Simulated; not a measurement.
BaFBr built on the PbFCl prototype, relaxed with r2SCAN: the symmetry is P4/nmm (No. 129, tetragonal); a = 4.523 Å, c = 7.479 Å in the conventional setting, 25.50 Å³ an atom. Around F lie 4 Ba at 2.67 Å and 4 Br at 3.46 Å; around Ba lie 4 F at 2.67 Å and 5 Br at 3.41–3.44 Å; around Br lie 5 Ba at 3.41–3.44 Å and 4 F at 3.46 Å. The primitive cell holds 6 atoms in 153.00 Å³. The cell comes from a prototype generator: it can be a known phase or a hypothetical one. Spin polarisation is off.

Computed values: PBE gives a gap of 4.89 eV and PBE0 (25 % exact exchange) 6.81 eV; one over PBE's mean ε∞ is 0.308. HSE06 (4×4×2) gives a least gap of 6.09 eV, direct. PBEsol's static dielectric constant, on its own cell and averaged over directions, is 9.2.

**What is the density?** The cell holds 2 F, 2 Ba, 2 Br: M = 2×18.998 + 2×137.327 + 2×79.904 = 472.46 u in V = 153.00 Å³. ρ = 1.66054 × M/V = 1.66054 × 472.46/153.00 = 5.128 g/cm³, for the static r2SCAN lattice.

**Taking the gap as linear in the share of unscreened exchange, estimate the gap of the hybrid whose share is 1/ε∞.** The slope is (6.81 − 4.89)/0.25 = 7.68 eV per unit share, so E_g ≈ 4.89 + 7.68 × 0.308 = 7.26 eV. The run with that share gives 7.26 eV (4×4×2 mesh), 0.00 eV from the straight line.

**At what wavelength does absorption set in by HSE06, excitons left aside?** λ = 1239.84 eV nm/E: 204 nm for the least gap. That lies in the ultraviolet, so by this gap the crystal is transparent to visible light.

**As a gate dielectric 3 nm thick, what equivalent oxide thickness and capacitance would it have, with 3.9 for amorphous SiO₂?** EOT = t × 3.9/κ = 3 × 3.9/9.2 = 1.27 nm; C/A = ε₀κ/t = 8.854 × 9.2/3 = 27.2 fF/µm². This takes the ideal crystal's mean κ, without interface layers.

The runs are scalar-relativistic, without spin-orbit coupling.

The meshes of the hybrids are coarse, so their gaps aren't converged to the digits shown.

Cost: 10 timed runs behind this took 3.1 to 82 s of wall time each (median 37 s), on 4 threads of Arm Neoverse V1. Of these: PBE band structure (6 atoms), 5.3 s; PBE relaxation (6 atoms), 21 s; PBEsol relaxation (6 atoms), 21 s; HSE06 single point (6 atoms), 53 s; PBE0 single point (6 atoms), 53 s; PBEsol phonon run, 82 s. Launch command: `dft run input.yaml --threads 4 --pin off --max-ram 7372MiB --backend cpu --events-out ev --progress --plain --runs-dir out`. This isn't a like-for-like benchmark. The hosts were shared, and the program was a development build.
